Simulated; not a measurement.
input.yaml

```yaml
crystal:
  lattice:
    - [3.3190540256, 0.0, 0.0]
    - [0.0, 3.3190540256, 0.0]
    - [0.0, 0.0, 24.9571620767]
  atoms:
    - { symbol: Ta, position: [0.5, 0.5, 0.3005149374] }
    - { symbol: Ta, position: [0.0, 0.0, 0.3670099583] }
    - { symbol: Ta, position: [0.5, 0.5, 0.4335049791] }
    - { symbol: Ta, position: [0.0, 0.0, 0.5] }
    - { symbol: Ta, position: [0.5, 0.5, 0.5664950209] }
    - { symbol: Ta, position: [0.0, 0.0, 0.6329900417] }
    - { symbol: Ta, position: [0.5, 0.5, 0.6994850626] }
basis:
  ecutwfc: 420
kpoints:
  mp_grid: { grid: [10, 10, 1] }
hamiltonian:
  xc: pbe
scf:
  occupations: { method: gaussian, width: 0.1 }
output:
  forces: true
  eigenvalues: true
  write_density: true
  write_potential: true
  elf: true
  volumetric_format: npy
efield:
  axis: 3
  dipole_correction: true
  ramp_width: 0.04
```

Run as
```bash
dft run input.yaml --threads 2 --pin off --max-ram 5632MiB --backend cpu --events-out ev --progress --plain --runs-dir out
```

Computed with DFT PBE, scalar-relativistic, plane waves, PAW.

Abridged output:

```
Pseudopotentials: kind: paw
Pseudopotential: Ta, paw, valence charge 13, recommended cutoff 420 eV (normal)
Functional definition: PBE
Crystal: 7 atoms, lattice volume = 274.931 Å³
Basis set: ecut = 420 eV, 5419 PW (Γ), exchange–correlation on 48×48×360 points (8 copies of the dense FFT grid, shifted against one another)
Bands: 55, of which v1, the nominal top of the filled ones, is band 46 counted from 1 (45 counted from 0)
Symmetry: 8 space group operations
k-points: 21 of 100
Initial density: superposition of atomic densities (neutral atoms: chi_scale 0, normalization atom), corrected by the library's trained network
Initial wavefunctions: pseudopotential atomic-orbital guess
Functional: x = pbe(κ = 0.804, μ = 0.21951497), c = pbe(β = 0.06672455)
SCF iter   1: F=—  HF=-69522.149701 eV  |F-HF|=—  |Δ(HF+E_count)|=         —  Δρ=9.30e-3  dr2=5.95e0  ethr=1.77e-3  p= 0.000 e·Å  D=-4.65e-14 V/Å  ΔV_dip=0.00 eV  dr2_dipole=3.78e-6  V_vac-E_F(+/−)=4.21/4.21 eV  ⟨swp⟩=8.3  Hψ=5424  notcnv=0  defer=1
efield: sawtooth ramp at fractional position 0.9800 (placed from the atoms, in the widest stretch of the axis that holds none; the zero of the levels goes with the place), width 0.0400; the density the first Hamiltonian is built on has a dipole p =  0.000 e·Å; the dipole correction subtracts the counter field D = -4.65e-14 V/Å, which shifts the + side's vacuum level by +0.00 eV against the − side's; the planar-averaged density in the ramp window peaks in size at 7.0e-5 e/Å³
SCF iter   2: F=—  HF=-69522.065973 eV  |F-HF|=—  |Δ(HF+E_count)|=   8.37e-2  Δρ=6.46e-3  dr2=1.66e0  ethr=1.77e-3  p=0.000 e·Å  D=2.23e-4 V/Å  ΔV_dip=-0.01 eV  dr2_dipole=2.35e-5  V_vac-E_F(+/−)=3.91/3.91 eV  ⟨swp⟩=3.1  Hψ=1657  notcnv=0  defer=50
SCF iter   3: F=—  HF=-69522.010929 eV  |F-HF|=—  |Δ(HF+E_count)|=   5.50e-2  Δρ=8.57e-4  dr2=5.10e-3  ethr=1.77e-3  p=0.000 e·Å  D=3.99e-5 V/Å  ΔV_dip= 0.00 eV  dr2_dipole=3.16e-7  V_vac-E_F(+/−)=3.96/3.96 eV  ⟨swp⟩=1.4  Hψ=1150  notcnv=0  defer=50
SCF iter   4: F=—  HF=-69522.013398 eV  |F-HF|=—  |Δ(HF+E_count)|=   2.47e-3  Δρ=3.80e-4  dr2=1.35e-3  ethr=5.61e-6  p=0.000 e·Å  D=1.57e-5 V/Å  ΔV_dip= 0.00 eV  dr2_dipole=1.00e-8  V_vac-E_F(+/−)=4.00/4.00 eV  ⟨swp⟩=2.9  Hψ=1615  notcnv=0  defer=49
SCF iter   5: F=—  HF=-69522.013464 eV  |F-HF|=—  |Δ(HF+E_count)|=   6.63e-5  Δρ=1.64e-4  dr2=6.37e-4  ethr=1.48e-6  p=0.000 e·Å  D=6.00e-6 V/Å  ΔV_dip= 0.00 eV  dr2_dipole=5.85e-9  V_vac-E_F(+/−)=4.00/4.00 eV  ⟨swp⟩=2.0  Hψ=1442  notcnv=0  defer=49
SCF iter   6: F=—  HF=-69522.013446 eV  |F-HF|=—  |Δ(HF+E_count)|=   1.80e-5  Δρ=7.51e-5  dr2=1.36e-4  ethr=7.00e-7  p=0.000 e·Å  D=3.98e-6 V/Å  ΔV_dip= 0.00 eV  dr2_dipole=2.04e-9  V_vac-E_F(+/−)=4.01/4.01 eV  ⟨swp⟩=1.4  Hψ=1147  notcnv=0  defer=49
SCF iter   7: F=—  HF=-69522.013447 eV  |F-HF|=—  |Δ(HF+E_count)|=   1.08e-6  Δρ=1.83e-5  dr2=9.36e-6  ethr=1.49e-7  p=0.000 e·Å  D=3.91e-7 V/Å  ΔV_dip= 0.00 eV  dr2_dipole=2.38e-11  V_vac-E_F(+/−)=4.02/4.02 eV  ⟨swp⟩=1.9  Hψ=1236  notcnv=0  defer=49
SCF iter   8: F=—  HF=-69522.013562 eV  |F-HF|=—  |Δ(HF+E_count)|=   1.14e-4  Δρ=4.95e-6  dr2=4.02e-7  ethr=1.03e-8  p=0.000 e·Å  D=6.33e-8 V/Å  ΔV_dip= 0.00 eV  dr2_dipole=2.67e-12  V_vac-E_F(+/−)=4.02/4.02 eV  ⟨swp⟩=2.1  Hψ=1503  notcnv=0  defer=45
SCF iter   9: F=-69522.013562 eV  HF=-69522.013562 eV  |F-HF|=2.23e-8  |Δ(HF+E_count)|=   1.57e-9  Δρ=1.39e-6  dr2=2.58e-8  ethr=1.10e-10  p= 0.000 e·Å  D=-7.43e-8 V/Å  ΔV_dip=0.00 eV  dr2_dipole=1.68e-12  V_vac-E_F(+/−)=4.02/4.02 eV  ⟨swp⟩=23.8  Hψ=9911  notcnv=0
SCF 1 converged in 9 iterations: F = -69522.013562 eV  dr2 = 2.58e-8
WARN: The output density's exchange-correlation potential varies sharply where the density is thin. Do not read a vacuum level from v_tot or v_xc, or from such a field of the output density. On a cell that repeats whose density bears no net charge and no dipole along the vacuum's axis use v_es (v_loc + v_h of the components); under efield.dipole_correction with no amplitude use v_es + v_field, which holds any external_charges[].barrier, or the levels of the report's work_function block, which leave it out; under a non-zero efield.amplitude the vacuum is tilted and has no level; on a cell that repeats and bears such a dipole with no correction it is tilted too, and efield.dipole_correction wi ...
SCF converged after 9 iterations
Free energy (F): -69522.013562 eV
Harris-Foulkes:  -69522.013562 eV  (|F-HF|=2.23e-8)
Internal energy: -69521.984224 eV  (E = F + TS)
E sigma→0 (E₀):  -69521.998893 eV
Entropy (-TS):   -0.029338 eV (-4.191 meV/atom)
Fermi energy:    6.668189 eV
Dipole field:    D = 0.000001 V/Å  (p = 0.000002 e·Å, saw-weighted, corrected)
Work function:   Φ+ = 4.0206 eV   Φ− = 4.0207 eV
Levels:          The Fermi level and band energies are counted from a zero that moves with the ramp; work functions are not
--- Per-component energies (eV) ---
  E_band       = -1841.594905
  E_kinetic    = 2545.590074
  E_local      = -85235.621631  (includes V_loc(G=0)·N_el)
  E_nonlocal   = 101.298675
  E_hartree    = 41476.178115
  E_xc         = -1521.262170
  E_vxc        = -1417.652093  (∫ρ·V_xc dr)
  E_paw        = -58774.149345  (= ΣΔE_a)
  E_vpaw       = -787.541068  (= ΣTr[D̂ρ^β])
  E_aug_tail   = 0.000966  (compensation charges beyond the density's cutoff)
  E_efield     = 0.000000  (sawtooth field / dipole correction)
  E_vefield    = 0.000000  (∫n·V_field dr)
  E_ewald      = 31885.981093
  E_smearing   = -0.029338  (= −TS)
--- Forces (eV/Å), atoms counted from 1 ---
  atom   1  Ta     0.00000000     0.00000000     1.21848197
  atom   2  Ta     0.00000000     0.00000000    -1.09057176
  atom   3  Ta     0.00000000     0.00000000    -0.35773129
  atom   4  Ta     0.00000000     0.00000000     0.00000011
  atom   5  Ta     0.00000000     0.00000000     0.35773453
  atom   6  Ta     0.00000000     0.00000000     1.09057118
  atom   7  Ta     0.00000000     0.00000000    -1.21848663
--- Band table (eV; the first three rows of 21) ---
  k-point 0: bands = ["-61.6179", "-61.6178", "-60.6164", "-60.6141", "-60.4849", "-60.4174", "-60.3573", "-28.1644", "-28.1642", "-28.0083", "-28.0083", "-28.0082", "-28.0082", "-27.2991", "-27.2838", "-27.2447", "-27.2447", "-27.1484", "-27.1484", "-27.1304", "-26.9645", "-26.9645", "-26.8837", "-26.7397", "-26.7397", "-26.6134", "-26.5575", "-26.5575", "-0.9647", "-0.1499", "1.1569", "2.5655", "3.0003", "3.0690", "3.4271", "3.5226", "3.5660", "4.2949", "5.4958", "6.5590", "6.5998", "6.9452", "7.1146", "7.1146", "7.1824", "7.1824", "7.3288", "7.3288", "7.4120", "7.7591", "7.8207", "7.8207", "8.5028", "8.5178", "8.7951"]
  k-point 1: bands = ["-61.6170", "-61.6170", "-60.6145", "-60.6125", "-60.4821", "-60.4178", "-60.3603", "-28.1667", "-28.1664", "-28.0303", "-28.0302", "-28.0032", "-28.0032", "-27.3304", "-27.3033", "-27.2294", "-27.2283", "-27.2236", "-27.1409", "-27.0647", "-27.0129", "-26.9643", "-26.8405", "-26.7635", "-26.7478", "-26.5938", "-26.5729", "-26.5707", "-0.7542", "0.0351", "1.2955", "2.6439", "3.1274", "3.2158", "3.5008", "3.6142", "3.6874", "4.3912", "5.4590", "6.4212", "6.5230", "6.6438", "6.8255", "6.8266", "7.1434", "7.1456", "7.1635", "7.3371", "7.3378", "7.6567", "7.9059", "8.2918", "8.5169", "8.6886", "8.8595"]
  k-point 2: bands = ["-61.6149", "-61.6149", "-60.6096", "-60.6084", "-60.4736", "-60.4190", "-60.3690", "-28.1738", "-28.1734", "-28.0858", "-28.0855", "-27.9900", "-27.9899", "-27.3950", "-27.3710", "-27.2529", "-27.2523", "-27.1860", "-27.1195", "-27.0418", "-27.0407", "-26.9628", "-26.8147", "-26.7769", "-26.7707", "-26.6177", "-26.5884", "-26.5721", "-0.1503", "0.5535", "1.6484", "2.7549", "3.3979", "3.5452", "3.5835", "3.6493", "4.2106", "4.8862", "5.5889", "6.1216", "6.2138", "6.2839", "6.3236", "6.6057", "6.6097", "6.7831", "6.9927", "7.5067", "7.6073", "7.6659", "7.6710", "8.6895", "8.7033", "8.7294", "8.7546"]
```

The run converged.

The run took 21 s on 2 threads of Arm Neoverse V1 (shared host), peak memory 0.59 GiB.

Spin-orbit coupling is left out, which matters for the bands of heavy elements.
